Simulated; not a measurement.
System: FeF$_{2}$, 6 atoms in the cell.

```xyz
6
Lattice="4.7000 0.0000 0.0000 0.0000 4.7000 0.0000 0.0000 0.0000 3.3100" Properties=species:S:1:pos:R:3 pbc="T T T"
Fe    0.0000    0.0000    0.0000
Fe    2.3500    2.3500    1.6550
F     1.4100    1.4100    0.0000
F     3.2900    3.2900    0.0000
F     3.7600    0.9400    1.6550
F     0.9400    3.7600    1.6550
```

Computed with PBE+U, plane waves, PAW datasets (generated soft set 1) in a development build.

Cutoff 420 eV; k-mesh 4×4×6 Γ-centred; fixed occupations; starting moments Fe1 4, Fe2 -4 μB; U(eff) = 4 eV on Fe d (Dudarev, default projectors).

As given, the pressure is 5.96 GPa.

| atom | Fx (eV/Å) | Fy (eV/Å) | Fz (eV/Å) | moment (μB) |
| --- | --- | --- | --- | --- |
| Fe1 | 0.000 | 0.000 | 0.000 | 3.40 |
| Fe2 | 0.000 | 0.000 | 0.000 | -3.40 |
| F3 | 0.025 | 0.025 | 0.000 | -0.01 |
| F4 | -0.025 | -0.025 | 0.000 | -0.01 |
| F5 | 0.025 | -0.025 | 0.000 | 0.01 |
| F6 | -0.025 | 0.025 | 0.000 | 0.01 |
Site moments are counted near each atom and needn't add up to the net moment.

(1) The cell is scaled to 98 % of its volume at fixed fractional coordinates. What happens?

Results:

(1) The pressure goes up by 2.54 GPa to 8.50 GPa, a clamped-ion bulk modulus of about 126 GPa at this volume, and the free energy changes by +11.0 meV/atom.

```tsv
atom	Fx (eV/Å)	Fy (eV/Å)	Fz (eV/Å)	moment (μB)
Fe1	0.000	0.000	0.000	3.38
Fe2	0.000	0.000	0.000	-3.38
F3	0.038	0.038	0.000	-0.01
F4	-0.038	-0.038	0.000	-0.01
F5	0.038	-0.038	0.000	0.01
F6	-0.038	0.038	0.000	0.01
```
Site moments are counted near each atom and needn't add up to the net moment.

The stress includes the program's correction for the finite plane-wave basis.

With open shells the self-consistent state may not be the lowest one.
